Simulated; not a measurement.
# Phonon dispersion of AlGaAs₂

These are results of an electronic-structure code, DFT PBE, scalar-relativistic, plane waves, PAW, not measurements. Settings: 420 eV plane-wave cutoff, Γ-centred 12×12×4 mesh, fixed occupations. No spin polarisation. Phonons by linear response, acoustic sum rule imposed.

Equilibrium structure at this level:
```yaml
crystal:
  lattice:
    - [4.04618, 0.00000, 0.00000]
    - [-2.02309, 3.50409, 0.00000]
    - [0.00000, 0.00000, 6.65861]
  atoms:
    - { symbol: Al, position: [0.00000, 0.00000, 0.49876] }
    - { symbol: Ga, position: [0.66667, 0.33333, 0.00073] }
    - { symbol: As, position: [0.66667, 0.33333, 0.37542] }
    - { symbol: As, position: [0.00000, 0.00000, 0.87309] }
```

The cell was found from a structure generator's guess, not taken from experiment. The q mesh is coarse, so values between its points are rough. The run warned that its linear response isn't converged on this k mesh, so dielectric tensors, Born charges and infrared intensities are rough, and the frequencies may be too.

Force constants from linear response on a 2×2×1 q mesh.

Path: Γ–M–K–Γ–A–L–H–A | L–M | H–K. Only the points of the 2×2×1 mesh were computed; the rest is interpolation, which is rough on so few points. On the mesh no mode is imaginary. Distance along the path (Å⁻¹), then the branches (cm⁻¹, negative for imaginary; the LO field is included):
```
0.000  0 0 0 64 64 204 233 243 251 343 344 359
0.224  22 23 57 68 88 201 230 242 251 340 341 358
0.448  41 52 77 102 128 193 223 239 250 331 336 354
0.672  56 76 84 122 156 192 219 236 245 325 331 348
0.896  62 87 91 117 171 191 221 235 241 324 329 344
1.026  69 89 95 117 170 189 219 236 241 324 328 344
1.155  85 90 109 117 168 185 216 238 240 324 326 343
1.285  90 101 113 126 168 179 212 239 240 321 325 343
1.414  90 108 111 131 172 172 211 239 240 319 325 343
1.673  83 90 113 118 156 187 214 239 242 325 326 344
1.932  57 61 89 110 131 191 220 239 248 328 336 350
2.191  26 28 62 73 92 200 229 241 251 338 341 357
2.449  0 0 0 64 64 204 233 243 251 343 344 359
2.508  5 5 16 63 63 202 243 243 244 343 343 366
2.626  15 15 48 61 61 187 243 243 251 343 343 365
2.744  24 24 58 58 80 166 243 243 258 343 343 365
2.862  30 30 54 54 109 141 243 243 262 343 343 365
3.033  32 40 55 62 117 133 243 244 261 342 344 363
3.257  40 66 66 98 126 138 241 245 252 339 344 352
3.482  50 69 79 112 153 167 236 238 243 333 333 349
3.706  57 64 87 115 182 192 221 236 236 328 329 344
3.882  58 64 90 115 187 197 216 235 236 327 328 344
4.012  58 75 102 115 184 196 213 234 238 325 328 343
4.141  57 90 110 122 180 194 209 233 239 322 328 343
4.271  56 100 111 132 178 195 204 232 240 320 328 343
4.465  57 97 111 129 177 191 209 233 240 321 328 343
4.724  60 77 101 111 160 172 231 237 241 330 331 346
4.982  47 66 74 103 130 142 240 245 249 337 343 350
5.241  33 42 56 64 117 133 243 244 261 342 344 362
5.371  58 63 88 115 187 197 216 235 236 327 328 344
5.489  59 67 88 115 184 197 216 236 236 327 328 344
5.606  60 77 88 116 179 195 217 235 239 326 329 344
5.724  61 87 87 116 173 192 220 235 240 325 329 344
5.843  62 87 91 117 171 191 221 235 241 324 329 344
5.901  58 102 110 134 178 195 203 232 240 319 327 343
6.019  67 103 111 133 176 189 206 234 240 319 327 343
6.137  79 106 111 132 173 180 209 237 240 319 326 343
6.255  88 108 111 131 172 173 211 239 240 319 325 343
```

Cost: the PBE phonon run behind this took 24 min on one thread of Intel Xeon Platinum 8488C (Sapphire Rapids), with a peak memory of 3 GiB. Command: `dft run input.yaml --threads 1 --pin off --max-ram 3072MiB --backend cpu --events-out ev --progress --plain --runs-dir out`. The host was shared with other jobs. The program was a development build.
